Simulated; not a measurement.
All numbers below come from an electronic-structure code, DFT PBE, scalar-relativistic, plane waves, PAW. Settings: cutoff 420 eV, Γ-centred meshes spaced at most about 0.3 Å⁻¹, and about 0.25 Å⁻¹ or finer for metals (2π included), Gaussian smearing. No spin polarisation.

These are static total energies at zero pressure.

Two forms of HgPtSeF₃ were relaxed alike.

1.

```
Hg Pt Se F
1.0
     4.14678    0.00000    0.00000
    -0.15469    4.14369    0.00000
    -0.14651   -0.08370    7.25005
Hg Pt Se F
1 1 1 3
Cartesian
  1.9465 2.0772 5.0173
  -0.0449 0.0098 5.1395
  0.0653 0.0597 0.1490
  -0.0209 1.8201 0.6160
  1.8264 0.0369 0.6193
  4.0693 -0.0297 3.1634
```

2.

```
Hg Pt Se F
1.0
    -2.48197    2.58231    4.47604
     2.48197   -2.58231    4.47604
     2.48197    2.58231   -4.47604
Hg Pt Se F
1 1 1 3
Direct
  0.00000 0.00000 0.00000
  0.50000 0.50000 0.00000
  0.50000 0.00000 0.50000
  0.72077 0.72077 0.00000
  0.27923 0.27923 0.00000
  0.00000 0.50000 0.50000
```

**Question.** Which would you expect to be lower, and how large is the difference?

**Answer.** Cell 1 is lower, by 218 meV/atom. Cell 1 has space group P1 (No. 1), 20.8 Å³/atom and no gap on its mesh; cell 2 has space group Immm (No. 71), 19.1 Å³/atom and no gap. The shortest distance is 1.82 Å (Se–F) in cell 1 and 1.98 Å (Pt–F) in cell 2. In cell 1, Hg is surrounded by 4 Pt at 2.87–2.99 Å; Pt has 1 F at 1.98 Å, 1 Se at 2.26 Å and 4 Hg at 2.87–2.99 Å; Se has 2 F at 1.82 Å and 1 Pt at 2.26 Å; F on its first site is surrounded by 1 Se at 1.82 Å; 2 more sites not described. In cell 2, Hg has 4 F at 2.48–2.50 Å and 2 Se at 2.58 Å; Pt is surrounded by 2 F at 1.98 Å, 2 Se at 2.48 Å and 2 F at 2.58 Å; Se has 2 Pt at 2.48 Å and 2 Hg at 2.58 Å; F on a site of symmetry mm2 has 1 Pt at 1.98 Å and 1 Hg at 2.50 Å; 1 more site not described. Origin: cell 1, invented, then shaken at random and relaxed again; cell 2, invented.

Weakly bound directions are ill-defined at this level, which has no dispersion term (P1), and this can change margins and order among such cells. Spin–orbit coupling, which can matter for Hg and Pt, is left out. In P1, Immm an odd number of electrons in the primitive cell allows no gap without spin; a larger cell or a magnetic state could open one. A magnetic state wasn't ruled out in cells without spin, among them P1, Immm. Cells relaxed within their symmetry can be saddle points.
